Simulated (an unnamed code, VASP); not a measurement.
## One calculation of AlH3, two programs

Contents of INCAR:

```
  ALGO = Fast
  EDIFF = 1E-8
  ENCUT = 520
  GGA = PE
  ISIF = 2
  ISMEAR = -1
  LASPH = True
  LCHARG = False
  LEFG = True
  LREAL = Auto
  LWAVE = False
  NBANDS = 36
  NELM = 100
  PREC = Accurate
  SIGMA = 0.02
```

KPOINTS

```
k-points
0
Gamma
  4 3 4
```

Contents of POSCAR:

```
AlH3
1.0
    5.3806200000      0.0000000000      0.0000000000
    0.0000000000      7.3555300000      0.0000000000
    0.0000000000      0.0000000000      5.7750900000
Al H
6 18
Direct
    0.0000000000      0.0000000000      0.5000000000
    0.5000000000      0.5000000000      0.0000000000
    0.7889083061      0.0864860659      0.0000000000
    0.2110916939      0.9135139341      0.0000000000
    0.2889083061      0.4135139341      0.5000000000
    0.7110916939      0.5864860659      0.5000000000
    0.0000000000      0.5203928201      0.5000000000
    0.5000000000      0.0000000000      0.0000000000
    0.7965613289      0.0861128075      0.2987747659
    0.2034386711      0.9138871925      0.2987747659
    0.2965613289      0.4138871925      0.2012252341
    0.7034386711      0.5861128075      0.2012252341
    0.2034386711      0.9138871925      0.7012252341
    0.7965613289      0.0861128075      0.7012252341
    0.7034386711      0.5861128075      0.7987747659
    0.2965613289      0.4138871925      0.7987747659
    0.1009119588      0.1393929536      0.0000000000
    0.8990880412      0.8606070464      0.0000000000
    0.6009119588      0.3606070464      0.5000000000
    0.3990880412      0.6393929536      0.5000000000
    0.6787451005      0.3024986582      0.0000000000
    0.3212548995      0.6975013418      0.0000000000
    0.1787451005      0.1975013418      0.5000000000
    0.8212548995      0.8024986582      0.5000000000
```

Input for the unnamed code:

```yaml
crystal:
  lattice:
    - [5.38062, 0.0, 0.0]
    - [0.0, 7.35553, 0.0]
    - [0.0, 0.0, 5.77509]
  atoms:
    - { symbol: Al, position: [0.0, 0.0, 0.5] }
    - { symbol: Al, position: [0.5, 0.5, 0.0] }
    - { symbol: Al, position: [0.7889083061, 0.0864860659, 0.0] }
    - { symbol: Al, position: [0.2110916939, 0.9135139341, 0.0] }
    - { symbol: Al, position: [0.2889083061, 0.4135139341, 0.5] }
    - { symbol: Al, position: [0.7110916939, 0.5864860659, 0.5] }
    - { symbol: H, position: [0.0, 0.5203928201, 0.5] }
    - { symbol: H, position: [0.5, 0.0, 0.0] }
    - { symbol: H, position: [0.7965613289, 0.0861128075, 0.2987747659] }
    - { symbol: H, position: [0.2034386711, 0.9138871925, 0.2987747659] }
    - { symbol: H, position: [0.2965613289, 0.4138871925, 0.2012252341] }
    - { symbol: H, position: [0.7034386711, 0.5861128075, 0.2012252341] }
    - { symbol: H, position: [0.2034386711, 0.9138871925, 0.7012252341] }
    - { symbol: H, position: [0.7965613289, 0.0861128075, 0.7012252341] }
    - { symbol: H, position: [0.7034386711, 0.5861128075, 0.7987747659] }
    - { symbol: H, position: [0.2965613289, 0.4138871925, 0.7987747659] }
    - { symbol: H, position: [0.1009119588, 0.1393929536, 0.0] }
    - { symbol: H, position: [0.8990880412, 0.8606070464, 0.0] }
    - { symbol: H, position: [0.6009119588, 0.3606070464, 0.5] }
    - { symbol: H, position: [0.3990880412, 0.6393929536, 0.5] }
    - { symbol: H, position: [0.6787451005, 0.3024986582, 0.0] }
    - { symbol: H, position: [0.3212548995, 0.6975013418, 0.0] }
    - { symbol: H, position: [0.1787451005, 0.1975013418, 0.5] }
    - { symbol: H, position: [0.8212548995, 0.8024986582, 0.5] }
kpoints:
  mp_grid: { grid: [4, 3, 4] }
scf:
  occupations: { method: fermi_dirac, width: 0.02 }
hamiltonian:
  xc: pbe
  pseudopotentials: { kind: paw }
output:
  forces: true
  stress: true
  populations: true
  efg:
    quadrupole_moments_barn: { Al: 0.1466, H: 0.00285783 }
    contact_densities: true
```

Alike in both runs: task electric field gradients; functional PBE; k mesh 4 × 3 × 4; occupations fermi-dirac, width 0.02 eV; no spin polarisation.

```csv
,VASP,unnamed code
version,VASP 6.6.1,unnamed code
potentials or method,"VASP PAW PBE potentials, release 64 (Al, H)","plane-wave PAW, scalar-relativistic"
plane-wave cutoff (eV),520,420
valence electrons in the cell,36,36
```

VASP gave:

| Item | Value |
| --- | --- |
| gap on the k mesh at the Fermi level (eV) | 3.21 |
| pressure (GPa) | 1.0 |
| largest component of the traceless stress (GPa) | 0.40 |
| rms of the force components (eV/Å) | 0.115 |
| Vzz of the field gradient on the site that differs most (V/Å²) | -14.0 |

**Question.** What did the unnamed code give for the same quantities?

**Answer.** gap on the k mesh at the Fermi level (eV): 3.23; pressure (GPa): 1.2; largest component of the traceless stress (GPa): 0.39; rms of the force components (eV/Å): 0.115; Vzz of the field gradient on the site that differs most (V/Å²): -13.1.

Atom by atom the forces differ by 0.001 eV/Å (rms over components).

Caveats: an odd mesh through Γ misses points on the zone boundary, where band edges often lie.

Run times:

- unnamed code: 26 s of wall time on 1 thread (processor not recorded), started by `dft run input.yaml --threads 1 --pin off --max-ram 3072MiB --backend cpu --events-out ev --progress --plain --runs-dir out`.

Each time is that of a single run on a shared host, so it is rough. A run may also have computed things that aren't shown. The unnamed code was a development build. These times show the scale of the cost.
